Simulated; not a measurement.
**AlAs: a single-point run**

Aim: a sound single-point run of AlAs. The structure is shown as the input types it. The cell is built on a prototype (NiAs type) and needn't be the phase found in nature.

Method: density functional or hybrid calculation with the settings of its input, plane waves (as first typed).

1 further run of the same task is left out (it didn't finish).

## Step 1: The starting structure

The structure is hexagonal, space group P6_3/mmc (No. 194). The conventional cell has a = 3.758 Å, b = 3.758 Å, c = 5.907 Å, α = 90.00°, β = 90.00°, γ = 120.00°. Around Al (site symmetry -3m) lie 6 As at 2.62 Å and 2 Al at 2.95 Å. Around As (site symmetry -6m2) lie 6 Al at 2.62 Å.

Coordinates:

```
Al As
1.0
     3.75797    0.00000    0.00000
    -1.87899    3.25450    0.00000
     0.00000    0.00000    5.90689
Al As
2 2
Direct
  0.00000 0.00000 0.00000
  0.00000 0.00000 0.50000
  0.33333 0.66667 0.25000
  0.66667 0.33333 0.75000
```

## Step 2: Input and run

The input, input.yaml:

```yaml
crystal:
  lattice:
    - [3.7579708945, 0.0, 0.0]
    - [-1.8789854473, 3.2544982613, 0.0]
    - [0.0, 0.0, 5.9068880427]
  atoms:
    - { symbol: Al, position: [0.0, 0.0, 0.0] }
    - { symbol: Al, position: [0.0, 0.0, 0.5] }
    - { symbol: As, position: [0.3333333333, 0.6666666667, 0.25] }
    - { symbol: As, position: [0.6666666667, 0.3333333333, 0.75] }
kpoints:
  mp_grid: { grid: [6, 6, 4] }
hamiltonian:
  xc: r2scan
scf:
  occupations: { method: fermi_dirac, width: 0.02 }
  n_extra_bands: 5
  max_iter: 87
output:
  forces: true
  stress: true
  eigenvalues: true
basis:
  ecutwfc: 160
```

The run is started by

```bash
$ dft run input.yaml --threads 4 --pin off --max-ram 3686MiB --backend cpu --events-out ev --progress --plain --runs-dir out
```

What happens when this is run?

The program finished normally, with warnings (cutoff below recommended). Its log warns: «basis.ecutwfc = 160 eV is below the records' recommended 500 eV ...»

Look at the input: basis.ecutwfc is 160. With so few plane waves the basis is incomplete by a wide margin. The potentials' recommended cutoff is 500 eV.

To check: delete basis.ecutwfc (the default then holds).

Of two timed runs behind this (inputs of 4 atoms), the shorter needed 0.65 s of wall time and the longer 1.8 s, on 4 threads of Arm Neoverse V1. Of these: r2SCAN single point, 1.8 s. The hosts were shared with other jobs. The program was a development build.
